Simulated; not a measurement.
The calculation used an electronic-structure code, DFT PBE, scalar-relativistic, plane waves, PAW. Cutoff 420 eV, Γ-centred meshes of about 0.25 Å⁻¹ or finer for metals and 0.3 Å⁻¹ for insulators (2π included), Gaussian smearing. No spin polarisation.

Temperature and zero-point effects are left out.

Two forms of Al₃Cu₂ were relaxed alike.

A.

```xyz
10
Lattice="6.8830 -2.3018 0.0000 6.8830 2.3018 0.0000 0.0000 0.0000 4.4906" Properties=species:S:1:pos:R:3 pbc="T T T"
Al    6.8830    0.8796    1.1227
Al    6.8830   -0.8796    3.3680
Al    9.5685    0.8827    1.1227
Al    4.1975   -0.8827    3.3680
Al    9.5685   -0.8827    3.3680
Al    4.1975    0.8827    1.1227
Cu    8.2756   -1.4703    1.1227
Cu    5.4904    1.4703    3.3680
Cu    8.2756    1.4703    3.3680
Cu    5.4904   -1.4703    1.1227
```

B.

```xyz
5
Lattice="-2.0306 2.4786 3.6646 2.0306 -2.4786 3.6646 2.0306 2.4786 -3.6646" Properties=species:S:1:pos:R:3 pbc="T T T"
Al    0.0000    2.4786    1.4035
Al    2.0306    0.0000    2.2611
Al    0.0000    0.0000    0.0000
Cu    2.0306    1.2935    0.0000
Cu    0.0000    1.1852    3.6646
```

Task: Which would you expect to be lower, and how large is the difference?

Result: B is lower, by 14 meV/atom. A has Al and Cu ordered on hcp sites, space group Cmcm (No. 63), 14.2 Å³/atom and no gap on its mesh; B has space group Immm (No. 71), 14.8 Å³/atom and no gap. Counting all near atoms (those within 1.25 times the shortest distance at each site; a plus sign parts nearer from farther groups; a slash parts the counts of unlike sites), A has Al 12, Cu 12 and B has Al 4+4/11, Cu 10. The lower one is the more open, so pressure narrows the difference. In A, around Al on a site of symmetry m2m lie 8 Cu at 2.65–2.73 Å, 2 Al at 2.69 Å and 2 Al at 2.85 Å; around Al on a site of symmetry m lie 5 Cu at 2.60–2.81 Å and 7 Al at 2.69–2.86 Å; Cu is surrounded by 9 Al at 2.60–2.81 Å and 3 Cu at 2.79 Å. In B, around Al on a site of symmetry mm2 lie 6 Cu at 2.60–2.74 Å, 3 Al at 2.81–2.85 Å, 2 Al at 3.04 Å and 4 Al at 3.32 Å; Al on a site of symmetry mmm is surrounded by 4 Cu at 2.41 Å, 4 Al at 2.85 Å and 4 Al at 3.04 Å; Cu has 1 Cu at 2.37 Å, 2 Al at 2.41 Å, 1 Cu at 2.59 Å and 6 Al at 2.60–2.74 Å. Both come from trial cells of a structure search, whose lowest cell (P-3m1, 15.0 Å³/atom) lies 63 meV/atom below the lower of the two.

For metals, differences of a few meV/atom aren't resolved. Cells relaxed within their symmetry can be saddle points. Some candidate types were left out of the draw beforehand, so a known form may be missing.

Run times: 3 of the runs behind this (PBE cell relaxation; inputs of 5 to 10 atoms) took 50 s to 6.9 min of wall time each, on one thread of AMD EPYC 7R43 (Zen 3). Launch command: `dft run input.yaml --threads 1 --pin off --max-ram 2560MiB --backend cpu --events-out ev --progress --plain --runs-dir out`. The hosts were shared, and the program was a development build.
